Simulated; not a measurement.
A trial cell of Cd5Se2S3, before relaxation:

```
Cd Se S
1.0
     2.06021    1.18946   16.82155
    -2.06021    1.18946   16.82155
     0.00000   -2.37893   16.82155
Cd Se S
5 2 3
Direct
  0.00000 0.00000 0.00000
  0.60000 0.60000 0.60000
  0.20000 0.20000 0.20000
  0.80000 0.80000 0.80000
  0.40000 0.40000 0.40000
  0.75000 0.75000 0.75000
  0.35000 0.35000 0.35000
  0.95000 0.95000 0.95000
  0.55000 0.55000 0.55000
  0.15000 0.15000 0.15000
```

Method: DFT PBE, scalar-relativistic, plane waves, PAW. Cutoff 420 eV, Gaussian smearing, Γ-centred meshes. Cell and atoms relax first on a coarse mesh and then on a converged one. In between, the cell is made exact in the group found at 0.06 Å. The steps can't lower the symmetry of their start. No spin polarisation.

A guess keeps its type if space group and coordination stay and the shape of the cell changes little (axis ratios within about 15 %, angles within 6°); the volume may change.

**Question.** Does it keep its structure type, or change into something else?

**Answer.** It keeps its type. The symmetry stays R3m (No. 160). The volume per atom grows by 11.0 %, from 24.7 to 27.5 Å³. The shortest distance goes from 2.52 Å (Cd–S and Cd–Se) to 2.56 Å (Cd–S). The ratio c/a of the conventional cell changes by a factor of 1.00. Counting neighbours within 15 % of an atom's shortest distance, the start has Cd 4, S 4, Se 4 and the end Cd 4, S 4, Se 4.

The zero of energy is the elements' standard structures at the same level; no fitted shifts are applied.

**Question.** At what energy does it end?

**Answer.** −0.641 eV/atom. Whether it is stable depends on the other phases of the system, which aren't compared here.

The last run used a 12×12×12 mesh for its 10-atom cell and Gaussian smearing of 0.02 eV. The reference forms of S and Se are held partly by dispersion forces, which this level lacks. Symmetry constrained the relaxation, so the result can be a saddle point.

Wall time of the runs with 10 atoms in the input, where recorded: PBE single point, 25 s; PBE cell relaxation (2 runs), 2.1 to 12 min each. They ran on 4 threads of Intel Xeon at 2.5 GHz (Skylake/Cascade Lake). Launch command: `dft run input.yaml --threads 4 --pin off --max-ram 8192MiB --backend cpu --events-out ev --progress --plain --runs-dir out`. This isn't a like-for-like benchmark. The hosts were shared with other jobs. The program was a development build.
